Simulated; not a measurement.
This run works on a proposed trial structure, not on a known crystal.

Input and command of a plane-wave DFT calculation:

```yaml
crystal:
  lattice:
    - [5.58312819, 0.0, 0.0]
    - [0.0, 6.44207099, 0.0]
    - [0.0, 0.0, 5.20478434]
  atoms:
    - { symbol: Al, position: [0.083, 0.125, 0.0] }
    - { symbol: Al, position: [0.583, 0.375, 0.0] }
    - { symbol: Al, position: [0.417, 0.625, 0.5] }
    - { symbol: Al, position: [0.917, 0.875, 0.5] }
    - { symbol: Ga, position: [0.083, 0.625, 0.0] }
    - { symbol: Ga, position: [0.917, 0.375, 0.5] }
    - { symbol: Ga, position: [0.417, 0.125, 0.5] }
    - { symbol: Ga, position: [0.583, 0.875, 0.0] }
    - { symbol: "N", position: [0.41, 0.13, 0.885] }
    - { symbol: "N", position: [0.925, 0.88, 0.875] }
    - { symbol: "N", position: [0.91, 0.37, 0.885] }
    - { symbol: "N", position: [0.425, 0.62, 0.875] }
    - { symbol: "N", position: [0.09, 0.63, 0.385] }
    - { symbol: "N", position: [0.575, 0.38, 0.375] }
    - { symbol: "N", position: [0.59, 0.87, 0.385] }
    - { symbol: "N", position: [0.075, 0.12, 0.375] }
basis:
  ecutwfc: 420
kpoints:
  mp_grid: { grid: [2, 2, 3] }
hamiltonian:
  xc: pbe
scf:
  occupations: { method: gaussian, width: 0.15 }
  lower_state_search: "off"
output:
  forces: true
  stress: true
  eigenvalues: true
relax:
  adjacent_minimum: "off"
  f_tol: 0.08
  max_steps: 16
  cell: { stress_tol: 0.8 }
```

```bash
dft run input.yaml --threads 1 --pin off --max-ram 2304MiB --backend cpu --events-out ev --progress --plain --runs-dir out
```

Processor: Intel(R) Xeon(R) Processor @ 2.30GHz, 1 thread, on a host shared with other jobs.

Q: Estimate time, memory and problem size.

A: About 77 s, peak memory 0.5 GiB. It solves 68 bands at 8 k points (after reduction by symmetry) with about 3535 plane waves (on the last cell), in 23 SCF iterations over 4 ionic steps.
